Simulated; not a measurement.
## Calculated with an electronic-structure code: NaMgAs, relaxation

Run with:

```bash
dft run input.yaml --threads 2 --pin off --max-ram 3584MiB --backend cpu --events-out ev --progress --plain --runs-dir out
```

input.yaml:

```yaml
crystal:
  lattice:
    - [4.422202, 0.0, 0.0]
    - [0.0, 4.422202, 0.0]
    - [0.0, 0.0, 7.261041]
  atoms:
    - { symbol: Mg, position: [0.0, 0.0, 0.0] }
    - { symbol: Mg, position: [0.5, 0.5, 0.0] }
    - { symbol: Na, position: [0.5, 0.0, 0.63839] }
    - { symbol: Na, position: [0.0, 0.5, 0.36161] }
    - { symbol: As, position: [0.5, 0.0, 0.22429] }
    - { symbol: As, position: [0.0, 0.5, 0.77571] }
  symmetry: { tolerance: 0.0003 }
kpoints:
  mp_grid: { grid: [6, 6, 4], shift: [0, 0, 0] }
magnetization:
  spin_polarized: false
scf:
  occupations: { method: cold, width: 0.0161 }
  lower_state_search: "off"
hamiltonian:
  pseudopotentials: { kind: paw }
  xc: pbe
basis:
  ecutwfc: 420
  fft_grid_basis: typed
relax:
  max_steps: 80
  cell: { p_target: 0.0 }
output:
  forces: true
  stress: true
  eigenvalues: true
  bader: true
  populations: true
  elf: true
  write_potential: true
  volumetric_format: npy
  dos:
    e_range: [-12, 8]
    de: 0.05
    projected: { site_lists: { As: [As], Mg: [Mg], Na: [Na] } }
checkpoint:
  read: saved_state
```

Origin of the cell: a known structure type with other elements, at an estimated volume, so it need not be a known compound.

The saved state is a converged single point of the same cell.

Steps («new basis» is an SCF on plane waves selected anew at the same cell):

| step | ΔF (meV/atom) | max force component (eV/Å) | P (GPa) | volume (Å³) | SCF iterations | step was |
| --- | --- | --- | --- | --- | --- | --- |
| 1 | 0.0 | 0.366 | -0.85 | 142.00 | 6 | accepted |
| 2 | -3.2 | 0.213 | 0.44 | 139.89 | 6 | accepted |
| 3 | -4.3 | 0.020 | -0.02 | 140.56 | 5 | accepted |
| 4 | -4.3 | 0.010 | -0.01 | 140.48 | 5 | accepted |
| 5 | -4.3 | 0.000 | 0.00 | 140.45 | 6 | accepted |
| 6 | -4.3 | 0.000 | 0.00 | 140.45 | 4 | new basis |

Step 1, with forces in eV/Å:

```xyz
6
Lattice="4.422 0.000 0.000 0.000 4.422 0.000 0.000 0.000 7.261" Properties=species:S:1:pos:R:3:forces:R:3 pbc="T T T" step=1
Mg    0.000    0.000    0.000    0.000    0.000    0.000
Mg    2.211    2.211    0.000    0.000    0.000    0.000
Na    2.211    0.000    4.635    0.000    0.000   -0.054
Na    0.000    2.211    2.626    0.000    0.000    0.054
As    2.211    0.000    1.629    0.000    0.000   -0.366
As    0.000    2.211    5.632    0.000    0.000    0.366
```

Step 2, with forces in eV/Å:

```xyz
6
Lattice="4.412 0.000 0.000 0.000 4.412 0.000 0.000 0.000 7.188" Properties=species:S:1:pos:R:3:forces:R:3 pbc="T T T" step=2
Mg    0.000    0.000    0.000    0.000    0.000    0.000
Mg    2.206    2.206    0.000    0.000    0.000    0.000
Na    2.206    0.000    4.559    0.000    0.000   -0.024
Na    0.000    2.206    2.629    0.000    0.000    0.024
As    2.206    0.000    1.535    0.000    0.000    0.213
As    0.000    2.206    5.653    0.000    0.000   -0.213
```

Step 3, with forces in eV/Å:

```xyz
6
Lattice="4.419 0.000 0.000 0.000 4.419 0.000 0.000 0.000 7.199" Properties=species:S:1:pos:R:3:forces:R:3 pbc="T T T" step=3
Mg    0.000    0.000    0.000    0.000    0.000    0.000
Mg    2.209    2.209    0.000    0.000    0.000    0.000
Na    2.209    0.000    4.570    0.000    0.000   -0.020
Na    0.000    2.209    2.629    0.000    0.000    0.020
As    2.209    0.000    1.563    0.000    0.000    0.008
As    0.000    2.209    5.635    0.000    0.000   -0.008
```

Step 6, with forces in eV/Å:

```xyz
6
Lattice="4.421 0.000 0.000 0.000 4.421 0.000 0.000 0.000 7.187" Properties=species:S:1:pos:R:3:forces:R:3 pbc="T T T" step=6
Mg    0.000    0.000    0.000    0.000    0.000    0.000
Mg    2.210    2.210    0.000    0.000    0.000    0.000
Na    2.210    0.000    4.554    0.000    0.000    0.000
Na    0.000    2.210    2.633    0.000    0.000    0.000
As    2.210    0.000    1.562    0.000    0.000    0.000
As    0.000    2.210    5.625    0.000    0.000    0.000
```

```yaml
Free_energy_lowered_by: 4.3 meV/atom
Volume_change: -1.09 %
Final_pressure: 0.00 GPa
Relaxation_steps_listed: 6
```

Caveats: the relaxation held the start's symmetry, so the end may be a saddle point.

It ran for 54 s on 2 threads of Arm Neoverse V1 (shared host), peak memory 0.49 GiB, from a saved density.
